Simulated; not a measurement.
Input

```yaml
crystal:
  lattice:
    - [3.7480449077, 0.0, 0.0]
    - [-1.8740224539, 3.2459021046, 0.0]
    - [0.0, 0.0, 12.1019401641]
  atoms:
    - { symbol: Pb, position: [0.0, 0.0, 0.0] }
    - { symbol: Pb, position: [0.0, 0.0, 0.5] }
    - { symbol: Pb, position: [0.3333333333, 0.6666666667, 0.25] }
    - { symbol: Pb, position: [0.6666666667, 0.3333333333, 0.75] }
hamiltonian:
  xc: revpbe
  pseudopotentials:
    kind: paw
    paw:
      Pb: "pseudopotentials/Pb.paw"
basis:
  ecutwfc: 420
  fft_grid_basis: typed
kpoints:
  mp_grid: { grid: [11, 11, 3], shift: [0, 0, 0] }
magnetization:
  spin_polarized: false
scf:
  occupations: { method: fermi_dirac, width: 0.1 }
  lower_state_search: "off"
output:
  stress: true
```

Terminal output

```
Engine: dft, aarch64-unknown-linux-gnu
Pseudopotentials: kind: paw
Pseudopotential: Pb, paw, valence charge 14, recommended cutoff 420 eV (normal) 
Functional definition: revPBE
  parameter kappa = 1.245
  parameter beta = 0.06672455060314922
  exchange = pbe_x(kappa = kappa, mu = beta*pi^2/3)
  correlation = pbe_c(beta = beta)
Crystal: 4 atoms, lattice volume = 147.230 Å³
Basis set: ecut = 420 eV, 2885 PW (Γ)
Bands: 32, of which v1, the nominal top of the filled ones, is band 28 counted from 1 (27 counted from 0)
Symmetry: 24 space group operations
Space group: P63/mmc (ITA 194), of the structure as read, at distance tolerance 5.3e-5 Å
k-points: 32 of 363
Non-local potential: Pb, projectors of the file, l = 0: 2, l = 1: 2, l = 2: 2, l = 3: 2
PAW form: soft (Blöchl's): semilocal exchange-correlation on the pseudo side does not see the compensation charge
PAW frozen core: Pb, regenerated for the run's functional, and the local potential with it (the file was generated under x = pbe(κ = 0.804, μ = 0.2195149727645171), c = pbe(β = 0.06672455060314922))
PAW one-centre angular grid: Pb, 590 points (default); XC on 64 Gauss nodes
Initial density: superposition of atomic densities (neutral atoms: chi_scale 0, normalization atom), corrected by the library's trained network
Initial wavefunctions: pseudopotential atomic-orbital guess
Functional: x = revpbe(κ = 1.245, μ = 0.2195149727645171), c = pbe(β = 0.06672455060314922)
SCF iter   1: F=—  HF=-47668.939123 eV  |F-HF|=—  |Δ(HF+E_count)|=         —  Δρ=1.60e-3  dr2=4.36e-3  ethr=1.77e-3  ⟨swp⟩=8.7  Hψ=10450  notcnv=0
automatic band count: the SCF goes on with 36 bands, as 32 were too few: the levels above may hold too much charge
SCF iter   2: F=—  HF=-47668.936545 eV  |F-HF|=—  |Δ(HF+E_count)|=   2.58e-3  Δρ=6.19e-4  dr2=9.31e-4  ethr=7.79e-6  ⟨swp⟩=2.2  Hψ=2255  notcnv=0
SCF iter   3: F=—  HF=-47668.936616 eV  |F-HF|=—  |Δ(HF+E_count)|=   7.15e-5  Δρ=2.41e-4  dr2=1.65e-4  ethr=1.66e-6  ⟨swp⟩=2.5  Hψ=2040  notcnv=0
SCF iter   4: F=—  HF=-47668.936670 eV  |F-HF|=—  |Δ(HF+E_count)|=   5.35e-5  Δρ=7.90e-5  dr2=8.37e-6  ethr=2.95e-7  ⟨swp⟩=2.1  Hψ=2017  notcnv=0
SCF iter   5: F=—  HF=-47668.936673 eV  |F-HF|=—  |Δ(HF+E_count)|=   3.28e-6  Δρ=3.67e-5  dr2=1.25e-6  ethr=1.49e-8  ⟨swp⟩=2.0  Hψ=2019  notcnv=0
SCF iter   6: F=-47668.936673 eV  HF=-47668.936673 eV  |F-HF|=4.46e-8  |Δ(HF+E_count)|=   3.42e-7  Δρ=7.95e-6  dr2=8.55e-8  ethr=1.79e-10  ⟨swp⟩=3.2  Hψ=4688  notcnv=0
SCF 1 converged in 6 iterations: F = -47668.936673 eV  dr2 = 8.55e-8
SCF converged after 6 iterations
Free energy (F): -47668.936673 eV
Harris-Foulkes:  -47668.936673 eV  (|F-HF|=4.46e-8)
Internal energy: -47668.843276 eV  (E = F + TS)
E sigma→0 (E₀):  -47668.889974 eV
Entropy (-TS):   -0.093397 eV (-23.349 meV/atom)
Fermi energy:    8.468856 eV
--- Per-component energies (eV) ---
  E_band       = -283.942675
  E_kinetic    = 1146.275392
  E_local      = -4567.182158  (includes V_loc(G=0)·N_el)
  E_nonlocal   = 1397.344600
  E_hartree    = 1799.593005
  E_xc         = -880.045174
  E_vxc        = -523.363455  (∫ρ·V_xc dr)
  E_paw        = -41664.085645  (= ΣΔE_a)
  E_vpaw       = -1336.190624  (= ΣTr[D̂ρ^β])
  E_aug_tail   = 0.000186  (compensation charges beyond the density's cutoff)
  E_ewald      = -4900.964833
  E_core_change = 0.221351  (= ΣΔE_core)
  E_smearing   = -0.093397  (= −TS)
  E_closure    = 0.000000  (closes the sum)
  Σ components = -47668.936673   (vs F -47668.936673, Δ=0.00e0)
--- Stress (GPa, compression-positive) ---
       -3.085676       0.000000       0.000000
        0.000000      -3.085676      -0.000000
        0.000000      -0.000000      -3.084515
  P = ⅓ Tr σ = -3.0853 GPa (-30.853 kbar)
```

Run time: the revPBE equation of state behind this (4 atoms in its input) needed 5.1 s on 2 threads of Arm Neoverse V1. The host was shared, and the program was a development build.
